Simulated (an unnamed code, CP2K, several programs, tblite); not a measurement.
Energy against volume for MgBr₂ in the rutile structure, at fixed shape and fractional coordinates, computed by several methods (PBE and r2SCAN, where shown, with plane waves in the unnamed code); the cell shown is that of r2SCAN. With free coordinates or axes held, a curve is too stiff, and on another method's shape its minimum isn't the method's own volume. Space group P4_2/mnm (No. 136), tetragonal; conventional cell a = 6.395 Å, c = 3.934 Å, 26.81 Å³ an atom. Mg is surrounded by 6 Br at 2.65–2.75 Å; Br is surrounded by 3 Mg at 2.65–2.75 Å. These are computed values for a spin-unpolarised cell that may be hypothetical; none is a measurement. Energies count from each curve's lowest point; fits are third-order Birch-Murnaghan.

```cif
data_structure
_symmetry_space_group_name_H-M 'P 1'
_symmetry_Int_Tables_number 1
_cell_length_a 6.3949
_cell_length_b 6.3949
_cell_length_c 3.9336
_cell_angle_alpha 90.000
_cell_angle_beta 90.000
_cell_angle_gamma 90.000
_cell_volume 160.87
loop_
_atom_site_label
_atom_site_type_symbol
_atom_site_fract_x
_atom_site_fract_y
_atom_site_fract_z
_atom_site_occupancy
Mg1 Mg 0.00000 0.00000 0.00000 1
Mg2 Mg 0.50000 0.50000 0.50000 1
Br1 Br 0.30385 0.30385 0.00000 1
Br2 Br 0.19615 0.80385 0.50000 1
Br3 Br 0.80385 0.19615 0.50000 1
Br4 Br 0.69615 0.69615 0.00000 1
```

light PBE (260 eV, its own mesh), on the shape of the cell shown:
```csv
V (Å³/atom),E (meV/atom)
24.666,56.03
25.739,17.52
26.811,3.05
27.884,0.00
28.956,3.39
30.028,7.53
```
The fit gives a pressure derivative B′ of 22.7, outside the usual 2 to 7: a trait of the method or a rough curve, so no modulus is quoted.

Q: GFN2-xTB (tblite), on the shape of the cell shown, as a cluster of 72 atoms at the zone centre, gives
```tsv
V (Å³/atom)	E (meV/atom)
23.594	79.46
25.202	27.44
26.811	3.30
28.420	0.00
30.028	12.29
```
What equilibrium volume and bulk modulus follow?

A: V₀ = 27.90 Å³ an atom and B₀ = 29 GPa.

PBE/DZVP (CP2K), on the shape of the cell shown:
```csv
V (Å³/atom),E (meV/atom)
23.594,123.76
25.202,49.37
26.811,12.47
28.420,0.00
30.028,8.88
```
The points scatter about a smooth fit, so no fit is quoted.

Q: PBE, on the shape of its own relaxed cell, gives
```csv
V (Å³/atom),E (meV/atom)
26.052,12.40
26.884,2.94
27.715,0.00
28.546,2.62
29.378,9.97
```
What equilibrium volume and bulk modulus follow?

A: V₀ = 27.72 Å³ an atom and B₀ = 36 GPa.

Q: GFN1-xTB (tblite), on the shape of the cell shown, as a cluster of 72 atoms at the zone centre, gives
```
V (Å³/atom)  E (meV/atom)
     23.594         62.37
     25.202         13.77
     26.811          0.00
     28.420         10.04
     30.028         36.50
```
What equilibrium volume and bulk modulus follow?

A: V₀ = 26.84 Å³ an atom and B₀ = 39 GPa.

Wall times, where recorded: PBE single point in the unnamed code (11 runs, 6 atoms), 0.56 to 3.5 s each on 2 threads. They ran on Arm Neoverse V2. The times give a sense of scale. The hosts were shared, and the unnamed code was a development build.
